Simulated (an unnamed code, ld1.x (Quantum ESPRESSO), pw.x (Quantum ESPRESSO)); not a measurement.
**From atom to crystal: PAW potential for boron (B)**

```
Element                 : B (Z = 5)
Generator               : ld1.x (Quantum ESPRESSO) 7.5
Type                    : PAW
Functional              : PBE
Relativity              : scalar-relativistic
Frozen core             : [He]
Valence charge          : 3
Reference configuration : 2s2 2p1
Partial waves           : 2s (bound): rcut 1.00, rcutus 1.20 bohr; 2s channel at 4.35 Ry: rcut 1.00, rcutus 1.20 bohr; 2p (bound): rcut 3.05, rcutus 3.90 bohr; 2p channel at 3 Ry: rcut 3.05, rcutus 3.90 bohr; 3d channel at 0.2 Ry: rcut 2.80, rcutus 3.80 bohr; 3d channel at 0.75 Ry: rcut 2.80, rcutus 3.80 bohr
Local potential         : all-electron potential smoothed inside 1.40 bohr (lloc = -1)
Core correction         : Bessel-smoothed model core inside 1.05 bohr
Augmentation charge     : BESSEL, radius 0.70 bohr
```

Atomic tests: cutoffs needed: 18 Ry and 30 Ry (the cutoffs (Ry, on a coarse ladder) from which the occupation-weighted sum of valence levels, in a spherical-Bessel basis at the reference potential, stays within 10 and 1 mRy of its value at 400 Ry); ghost test: no extra level below or beside the all-electron valence levels (s, p, d, f tested) (spherical-Bessel basis up to 400 Ry, 20 bohr box); configuration tests: test run stopped at test 1 of 7 (negative rho).

Crystal test: sc B in pw.x 7.5, no spin, 17³ k-points, Fermi–Dirac smearing 0.01 Ry, cutoffs 40/320 Ry. The lattice is a test structure that the element need not adopt, and mesh and smearing are coarse.

pw.x input:

```
&control
  calculation='scf', prefix='x', pseudo_dir='./', outdir='./tmp', tstress=.true., disk_io='low'
/
&system
  ibrav=0, nat=1, ntyp=1, ecutwfc=40, ecutrho=320, nbnd=8,
  occupations='smearing', smearing='fd', degauss=0.01
/
&electrons
  conv_thr=1e-09, mixing_beta=0.4, electron_maxstep=70
/
ATOMIC_SPECIES
B 1.0 B.UPF
CELL_PARAMETERS angstrom
  1.88717119 0.00000000 0.00000000
  0.00000000 1.88717119 0.00000000
  0.00000000 0.00000000 1.88717119
ATOMIC_POSITIONS crystal
B 0.0000 0.0000 0.0000
K_POINTS automatic
17 17 17 0 0 0
```

```bash
pw.x < B.scf.in > B.scf.out
```

Task: How does the run end?

Result: Failed (c_bands: too many bands are not converged). The largest radius (3.90 bohr) exceeds half the bond length (1.78 bohr), so the spheres overlap, which is one possible source of error among others. Atomic configuration tests: test run stopped at test 1 of 7 (negative rho). The logarithmic derivative shows an extra or strongly shifted pseudo pole above the reference energy (d near 0.99 Ry). The log shows:

```
     c_bands:  1 eigenvalues not converged
     c_bands:  2 eigenvalues not converged
     [... 12 repeated lines left out ...]
     negative rho (up, down):  1.263E+02 0.000E+00
     total energy              =      94.03558249 Ry
     estimated scf accuracy    <   24054.96755323 Ry
     iteration #  2     ecut=    40.00 Ry     beta= 0.40
     [... 61 repeated lines left out ...]
     negative rho (up, down):  1.164E+02 0.000E+00
     total energy              =    1969.01168206 Ry
     estimated scf accuracy    <   20240.42034073 Ry
     iteration #  3     ecut=    40.00 Ry     beta= 0.40
     [... 98 repeated lines left out ...]
     negative rho (up, down):  1.511E+02 0.000E+00
     total energy              =    -476.22513761 Ry
     estimated scf accuracy    <   15093.77467809 Ry
     iteration #  4     ecut=    40.00 Ry     beta= 0.40
     [... 3 repeated lines left out ...]
     negative rho (up, down):  2.063E+02 0.000E+00
     total energy              =     846.92762895 Ry
     estimated scf accuracy    <    6524.36247302 Ry
     [... 12 iterations left out ...]
     iteration # 17     ecut=    40.00 Ry     beta= 0.40
     negative rho (up, down):  3.151E+02 0.000E+00
     total energy              =      97.48547950 Ry
     estimated scf accuracy    <      35.48072302 Ry
     iteration # 18     ecut=    40.00 Ry     beta= 0.40
     negative rho (up, down):  3.143E+02 0.000E+00
     total energy              =     157.66501877 Ry
     estimated scf accuracy    <       0.02135582 Ry
     iteration # 19     ecut=    40.00 Ry     beta= 0.40
     [... 140 repeated lines left out ...]
     negative rho (up, down):  3.149E+02 0.000E+00
     total energy              =     184.67026422 Ry
     estimated scf accuracy    <       0.00170396 Ry
     iteration # 20     ecut=    40.00 Ry     beta= 0.40
     [... 3 repeated lines left out ...]
     Error in routine c_bands (1):
     too many bands are not converged
```
